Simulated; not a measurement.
**Single run: MnSnF6**

Launch command:

```bash
dft run input.yaml --threads 1 --pin off --max-ram 2560MiB --backend cpu --events-out ev --progress --plain --runs-dir out
```

The input file (plane waves):

```yaml
crystal:
  lattice:
    - [2.637135, 4.737605, -0.10603]
    - [-2.776376, 4.817996, 0.038152]
    - [-0.079166, -3.219334, 4.719629]
  atoms:
    - { symbol: Sn, position: [0.968111, 0.011971, 0.996713] }
    - { symbol: Mn, position: [0.540332, 0.508275, 0.518082], spin: 4.4 }
    - { symbol: F, position: [0.456481, 0.777278, 0.259784] }
    - { symbol: F, position: [0.044295, 0.388424, 0.248824] }
    - { symbol: F, position: [0.777825, 0.036112, 0.233025] }
    - { symbol: F, position: [0.604943, 0.192309, 0.765555] }
    - { symbol: F, position: [0.011573, 0.548929, 0.729501] }
    - { symbol: F, position: [0.168345, 0.989237, 0.709574] }
kpoints:
  mp_grid: { grid: [4, 4, 4], shift: [0.5, 0.5, 0.5] }
magnetization:
  spin_polarized: true
scf:
  occupations: { method: fermi_dirac }
hamiltonian:
  pseudopotentials: { kind: paw }
  xc: r2scan
  hubbard: { sites: [{ species: Mn, l: d, u_eff: 5.0 }], double_counting: fll }
basis:
  ecutwfc: 500
output:
  forces: true
  stress: true
  eigenvalues: true
```

Origin of the cell: a strained cell with displaced atoms, so it need not be a known compound.

The smearing width isn't typed, so it takes its default of 0.1 eV.

Output (shortened):

```
Sn: projections on atomic orbitals take those of the free atom [Kr] 4d10 5s2 5p2, of charge +0.00 (hamiltonian.pseudopotentials.projection_atoms); the dataset's partial waves leave at most 5. […]
Mn: projections on atomic orbitals take those of the free atom [Ne] 3s2 3p6 3d5 4s2, of charge +0.00 (hamiltonian.pseudopotentials.projection_atoms); the dataset's partial waves leave at most […]
F: projections on atomic orbitals take those of the free atom [He] 2s2 2p5, of charge +0.00 (hamiltonian.pseudopotentials.projection_atoms); the dataset's partial waves leave at most 1.6e-8 o […]
Pseudopotentials: kind: paw
Pseudopotential: Sn, paw, valence charge 14, recommended cutoff 500 eV (meta_gga), Sn.paw
Pseudopotential: Mn, paw, valence charge 15, recommended cutoff 500 eV (meta_gga), Mn.paw
Pseudopotential: F, paw, valence charge 7, recommended cutoff 500 eV (meta_gga), F.paw
Functional definition: r2SCAN
  exchange = r2scan_x(k0 = k0, k1 = k1, a1 = a1)
  correlation = r2scan_c
Crystal: 8 atoms, lattice volume = 121.367 Å³
[… 16 lines left out …]
Initial density: superposition of atomic densities (chi_scale 0.1, normalization cell, long waves kept (reshape's long-wave potential 0.13 eV rms))
Starting moments: Σ|m| = 4.4 μB on 1 of 8 sites
Functional: x = r2scan, c = r2scan; τ floored in thin density (d = 2e-4 eV/Å³)
SCF iter   1: F=—  HF=-14821.956712 eV  Δρ=3.89e-1  dr2=3.74e2  dr2_τ=1.50e0  dr2_m=2.22e1  M=0.442 μB ∫|m|=0.549 μB  defer=3
SCF iter   2: F=—  HF=-14801.013211 eV  Δρ=1.04e-1  dr2=1.29e1  dr2_τ=1.25e0  dr2_m=3.24e0  M=5.000 μB ∫|m|=5.001 μB  defer=158  κ⁻¹=1.0e0(r=1)
SCF iter   3: F=—  HF=-14798.255456 eV  Δρ=4.11e-2  dr2=4.39e0  dr2_τ=1.10e-1  dr2_m=2.43e-2  M=5.000 μB ∫|m|=5.007 μB  defer=231  κ⁻¹=2.7e-3(r=2)
SCF iter   4: F=—  HF=-14800.011673 eV  Δρ=1.70e-2  dr2=4.19e-1  dr2_τ=2.56e-2  dr2_m=5.43e-2  M=5.000 μB ∫|m|=5.013 μB  defer=235
SCF iter   5: F=—  HF=-14800.934264 eV  Δρ=9.04e-3  dr2=2.20e-1  dr2_τ=3.94e-3  dr2_m=1.36e-4  M=5.000 μB ∫|m|=5.012 μB  defer=232  κ⁻¹=1.0e0(r=1)
SCF iter   6: F=—  HF=-14802.056749 eV  Δρ=4.17e-3  dr2=5.01e-2  dr2_τ=8.85e-4  dr2_m=2.86e-3  M=5.000 μB ∫|m|=5.016 μB  defer=235  κ⁻¹=2.6e-1(r=2)
SCF iter   7: F=—  HF=-14802.241261 eV  Δρ=1.56e-3  dr2=6.16e-3  dr2_τ=2.36e-4  dr2_m=4.81e-4  M=5.000 μB ∫|m|=5.021 μB  defer=235  κ⁻¹=1.7e-2(r=3)
SCF iter   8: F=—  HF=-14802.243121 eV  Δρ=7.01e-4  dr2=2.13e-3  dr2_τ=4.93e-5  dr2_m=7.79e-6  M=5.000 μB ∫|m|=5.023 μB  defer=233  κ⁻¹=3.5e-3(r=4)
SCF iter   9: F=—  HF=-14802.243529 eV  Δρ=4.14e-4  dr2=6.27e-4  dr2_τ=1.47e-5  dr2_m=3.56e-6  M=5.000 μB ∫|m|=5.024 μB  defer=233  κ⁻¹=8.9e-4(r=5)
SCF iter  10: F=—  HF=-14802.244690 eV  Δρ=1.05e-4  dr2=2.91e-5  dr2_τ=1.51e-6  dr2_m=9.57e-7  M=5.000 μB ∫|m|=5.024 μB  defer=233  κ⁻¹=1.3e-4(r=6)
SCF iter  11: F=—  HF=-14802.244747 eV  Δρ=7.42e-5  dr2=1.57e-5  dr2_τ=4.00e-7  dr2_m=2.34e-7  M=5.000 μB ∫|m|=5.024 μB  defer=233  κ⁻¹=1.3e-5(r=7)
SCF iter  12: F=—  HF=-14802.244754 eV  Δρ=4.40e-5  dr2=7.29e-6  dr2_τ=1.25e-7  dr2_m=3.22e-8  M=5.000 μB ∫|m|=5.024 μB  defer=233  κ⁻¹=4.3e-6(r=8)
SCF iter  13: F=—  HF=-14802.244758 eV  Δρ=1.16e-5  dr2=3.62e-7  dr2_τ=6.30e-9  dr2_m=3.22e-8  M=5.000 μB ∫|m|=5.024 μB  defer=233  κ⁻¹=1.2e-6(r=8)
SCF iter  14: F=—  HF=-14802.244758 eV  Δρ=9.72e-6  dr2=1.71e-7  dr2_τ=4.06e-9  dr2_m=4.00e-9  M=5.000 μB ∫|m|=5.024 μB  κ⁻¹=1.1e-6(r=8)
SCF iter  15: F=—  HF=-14802.244758 eV  Δρ=5.27e-6  dr2=4.91e-8  dr2_τ=1.37e-9  dr2_m=1.76e-9  M=5.000 μB ∫|m|=5.024 μB  κ⁻¹=6.1e-6(r=8)
SCF iter  16: F=-14802.244758 eV  HF=-14802.244758 eV  Δρ=1.49e-6  dr2=8.41e-9  dr2_τ=2.27e-10  dr2_m=6.67e-11  M=5.000 μB ∫|m|=5.024 μB
SCF 1 converged in 16 iterations: F = -14802.244758 eV  dr2 = 8.41e-9
this state was not tested for a lower state beside it, because the mixer in use, unlike msr1, does not test its closes by its own steps (another_mixer; see scf.mixing.algorithm and scf.lower_state_search)
SCF converged after 16 iterations
Magnetization: 5.0000 μB (38.0000 up, 33.0000 down)
Absolute magnetization: 5.0244 μB (∫|ρ↑−ρ↓|, with the PAW one-centre terms)
Spin contamination: 0.0072 ħ² per cell (⟨S²⟩ above its minimum at these occupations)
Per-site moments (μB) at R_I (Å): [(0.000368, 0.735447), (4.474094, 0.940210), (0.005606, 0.939617), (-0.000241, 0.828661), (0.003027, 0.827738), (0.001275, 0.735447), (0.005762, 0.924599), (-0.001947, 0.957115)]
Free energy (F): -14802.244758 eV
Harris-Foulkes:  -14802.244758 eV  (|F-HF|=1.28e-9)
Internal energy: -14802.244758 eV  (E = F + TS)
E sigma→0 (E₀):  -14802.244758 eV
Entropy (-TS):   -0.000000 eV (-0.000 meV/atom)
Fermi energy:    3.250212 eV
--- Per-component energies (eV) ---
  E_band       = -894.764485
  E_kinetic    = 1718.988558
  E_local      = -7305.489307  (includes V_loc(G=0)·N_el)
  E_nonlocal   = 664.463042
  E_hartree    = 3022.488882
  E_xc         = -945.672890
  E_vxc        = -944.713070  (∫ρ·V_xc dr)
  E_hubbard    = 0.239712  (on-site DFT+U / exact-exchange correction)
  E_vhub       = -12.192870  (the Hubbard potential's part of the band-sum identity)
  E_paw        = -6709.987287  (= ΣΔE_a)
  E_vpaw       = -1129.777686  (= ΣTr[D̂ρ^β])
  E_aug_tail   = 0.006267  (compensation charges beyond the density's cutoff)
  E_vtau       = 68.971157  (kinetic-family band-sum trace: ∫τ·v_τ [+ j·A + Jᵃ·Aᵃ] dr)
  E_ewald      = -5247.545663
  E_core_change = 0.263928  (= ΣΔE_core)
  E_smearing   = -0.000000  (= −TS)
  Σ components = -14802.244758   (vs F -14802.244758, Δ=0.00e0)
--- Forces (eV/Å), atoms counted from 1 ---
  atom   1  Sn     6.491499     1.707535     2.542797
  atom   2  Mn    -0.222620     0.320205    -0.415720
  atom   3  F     -1.485006    -1.494274    -0.776450
  atom   4  F      1.039517     0.106733    -0.602984
  atom   5  F     -0.457359     0.882076    -0.626473
  atom   6  F     -3.736720     0.303302    -2.889881
  atom   7  F     -2.526503     0.012390     1.362179
  atom   8  F      0.897190    -1.838017     1.406519
  max |Σ_I F_I| component: 5.00e-5 eV/Å
--- Stress (GPa, compression-positive) ---
       -9.747301       0.058705       7.730666
        0.058702     -15.104885       1.393555
        7.730665       1.393556      -5.509602
  P = ⅓ Tr σ = -10.1206 GPa (-101.206 kbar)
Occupation matrices written to <dir>
```

Caveats: one start, so the magnetic state may not be the lowest; the given cell is far from equilibrium, with atoms too close or a volume far off.

It ran for 75 s on 1 thread of Intel(R) Xeon(R) 6975P-C (Granite Rapids) (shared host), peak memory 1.1 GiB, from the program's own first density.
